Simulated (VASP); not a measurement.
**VASP inputs for InGaAs$_{2}$ (ordered alloy on zincblende lattice)**

INCAR

```
ENCUT = 520
LASPH = .TRUE.
NELM = 120
LREAL = .FALSE.
PREC = Accurate
LWAVE = .FALSE.
SIGMA = 0.02
EDIFF = 1E-7
NBANDS = 26
NSW = 0
ISMEAR = -1
IBRION = -1
GGA = PE
LCHARG = .FALSE.
ISIF = 2
```

KPOINTS

```
KPOINTS created by Atomic Simulation Environment
0
Gamma
8 8 8
0 0 0
```

KPOINTS_OPT

```
special points
10
Reciprocal
0.0000000000 0.0000000000 0.0000000000 1
0.5000000000 0.0000000000 0.0000000000 1
0.5000000000 0.1874041083 -0.1874041083 1
0.8125958917 0.5000000000 0.1874041083 1
0.5000000000 0.5000000000 0.5000000000 1
0.3437020542 0.0000000000 -0.3437020542 1
0.6562979458 0.3437020542 0.0000000000 1
0.5000000000 0.5000000000 0.0000000000 1
0.6562979458 0.6562979458 0.1874041083 1
0.8125958917 0.3437020542 0.3437020542 1
```

POSCAR

```
Ga In As
 1.0000000000000000
     2.0828439993424031    1.2025305436838809    6.8182496370231931
    -2.0828439993424031    1.2025305436838809    6.8182496370231931
    -0.0000000000000000   -2.4050610874171174    6.8182496370144881
 Ga  In  As
   1   1   2
Cartesian
  2.0828439993424026  1.2025305436838867  6.8159037844115833
 -0.0000000000000001 -0.0000000000246535 10.2173471150058255
  0.0000000000000000 -0.0000000000182779  7.5750749557696180
  0.0000000000000000 -0.0000000000434463 18.0057343761926916
```

VASP ran with the recommended PBE PAW datasets (36 valence electrons in the cell).

Problem. Predict the results.

Solution. gap between bands v and c 0.00 eV; least direct gap 0.00 eV; pressure 2.5 GPa; largest force 0.06 eV/Å.

Band v is the last that the valence electrons fill when counted band by band, and c is the next. Levels in eV from the top of v:

```
point    v−1      v     c   c+1
    Γ  -0.11   0.00  0.00  1.04
    L  -2.16  -1.65  1.75  2.57
   B1  -2.12  -1.89  2.32  2.44
    B  -2.12  -1.89  2.32  2.44
    Z  -0.40  -0.40  0.59  1.80
    X  -2.22  -1.88  2.10  3.18
    Q  -2.22  -1.88  2.10  3.18
    F  -1.14  -1.04  0.74  1.46
```

Timing: the PBE single point behind this (4 atoms in its input) took 3.8 min of wall time on one MPI rank of Intel Xeon 6975P-C. The command was `mpirun -np 1 vasp_std`. The host was shared, so the time is rough.
